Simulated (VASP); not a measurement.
Wanted: the native input for a VASP 6.6.1 run.

```
Task                   : single point
Functional             : PBE
Potentials or basis    : VASP PAW PBE potentials, release 64 (Si, S)
Cutoff                 : 520 eV
k mesh                 : 10 × 10 × 10
Occupations            : fermi-dirac, width 0.02 eV
Spin                   : no spin polarisation
Dipole correction      : no
Further INCAR settings : ALGO = Fast; EDIFF = 1e-06; NBANDS = 15
```

The structure of SiS2 lies in POSCAR:

```
SiS2
1.0
    1.6011828048      0.9244433234      5.7877536208
   -1.6011828048      0.9244433234      5.7877536208
    0.0000000000     -1.8488866467      5.7877536208
Si S
1 2
Direct
    0.0000000000      0.0000000000      0.0000000000
    0.2570386139      0.2570386139      0.2570386139
    0.7429613861      0.7429613861      0.7429613861
```

The cell was built by a generator and needn't be a form met in nature.

The cell isn't the ideal one: hydrostatic strain -2.4%.

These files were run (other wordings do the same):

INCAR

```
SYSTEM = SiS2
ALGO = Fast ; EDIFF = 1E-6
ENCUT = 520 ; GGA = PE
ISIF = 2 ; ISMEAR = -1
LASPH = .True. ; LCHARG = .True.
LELF = .True. ; LREAL = .False.
LVHAR = .True. ; LWAVE = .False.
NBANDS = 15 ; NELM = 100
PREC = Accurate ; SIGMA = 0.02
```

KPOINTS

```
k-points
0
Gamma
  10 10 10
  0 0 0
```

Potentials or basis: VASP PAW PBE potentials, release 64 (Si, S).

Command:

```bash
$ cat potpaw_PBE.64/Si/POTCAR potpaw_PBE.64/S/POTCAR > POTCAR
$ mpirun -np 1 vasp_std > vasp.out
```

It gave:

```
Pressure               : 7.7 GPa
Largest force          : 0.153 eV/Å
Band gap on the k mesh : 1.03 eV, indirect (least direct gap 1.72 eV)
```

Wall time 2.9 min on 1 thread of Intel(R) Xeon(R) 6975P-C (Granite Rapids) (shared host), peak memory 0.33 GiB.
